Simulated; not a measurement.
## CsGeI₃, relaxation

The input file (plane waves):

```yaml
crystal:
  lattice:
    - [4.17987431, 2.45334419, 3.40863226]
    - [-4.27100848, 2.51884507, 3.47163447]
    - [0.01115864, -4.88052973, 3.37759246]
  atoms:
    - { symbol: I, position: [0.475029, 0.976542, 0.476881] }
    - { symbol: I, position: [0.471349, 0.532294, 0.039763] }
    - { symbol: I, position: [0.003926, 0.463573, 0.561753] }
    - { symbol: Cs, position: [0.061704, 0.999787, 0.945905] }
    - { symbol: Ge, position: [0.518403, 0.586795, 0.5759] }
kpoints:
  mp_grid: { grid: [3, 3, 3], shift: [0.0, 0.5, 0.0] }
magnetization:
  spin_polarized: false
scf:
  occupations: { method: fermi_dirac }
  lower_state_search: "off"
hamiltonian:
  pseudopotentials: { kind: paw }
  xc: r2scan
basis:
  ecutwfc: 500
  fft_grid_basis: typed
relax:
  max_steps: 40
output:
  forces: true
  stress: true
  eigenvalues: true
  populations: true
  elf: true
  write_potential: true
  volumetric_format: npy
  dos:
    e_range: [-12, 8]
    de: 0.05
    projected: { site_lists: { Cs: [Cs], Ge: [Ge], I: [I] } }
  bader: false
checkpoint:
  read: saved_state
```

The command:

```bash
dft run input.yaml --threads 2 --pin off --max-ram 3584MiB --backend cpu --events-out ev --progress --plain --runs-dir out
```

Origin of the cell: a known structure type with other elements, at an estimated volume, so it need not be a known compound.

The smearing width isn't typed, so it takes its default of 0.1 eV.

The saved state is a converged single point of the same cell.

Steps:

| step | ΔF (meV/atom) | max force component (eV/Å) | SCF iterations | step was |
| --- | --- | --- | --- | --- |
| 1 | 0.0 | 1.783 | 5 | accepted |
| 2 | -96.1 | 0.341 | 6 | accepted |
| 3 | -125.4 | 0.159 | 6 | accepted |
| 4 | -133.3 | 0.110 | 6 | accepted |
| 5 | -135.9 | 0.070 | 6 | accepted |
| 6 | -136.2 | 0.007 | 5 | accepted |
| 7 | -136.2 | 0.007 | 3 | accepted |
| 8 | -136.2 | 0.006 | 5 | accepted |
| 9 | -136.2 | 0.010 | 5 | accepted |

Before:

Space group P1 (No. 1); the run's cell has a = 5.925 Å, b = 6.053 Å, c = 5.935 Å, α = 90.98°, β = 90.67°, γ = 89.74°. Shortest distances: Ge–I 2.45 Å.

The relaxed structure.

Space group P1 (No. 1); the run's cell has a = 5.925 Å, b = 6.053 Å, c = 5.935 Å, α = 90.98°, β = 90.67°, γ = 89.74°. Shortest distances: Ge–I 2.70 Å.

```xyz
5
Lattice="4.1799 2.4533 3.4086 -4.2710 2.5188 3.4716 0.0112 -4.8805 3.3776" Properties=species:S:1:pos:R:3 pbc="T T T"
I    -2.1271    1.1740    6.9380
I    -0.0559    2.3837    3.5530
I    -2.1502   -1.2755    3.5231
Cs   -4.2793   -2.4380    6.9726
Ge   -0.1621    0.1847    5.3677
```

```
Free energy lowered by  : 136.2 meV/atom
Final pressure          : 0.11 GPa
Relaxation steps listed : 9
Gap on the mesh         : 2.37 eV
```

Caveats: no spin-orbit coupling, though heavy elements are present; the SCF threshold is looser than advised for a stress.

It ran for 2.7 min on 2 threads of Arm Neoverse V2, with other jobs on the host, peak memory 0.88 GiB, from a saved density.
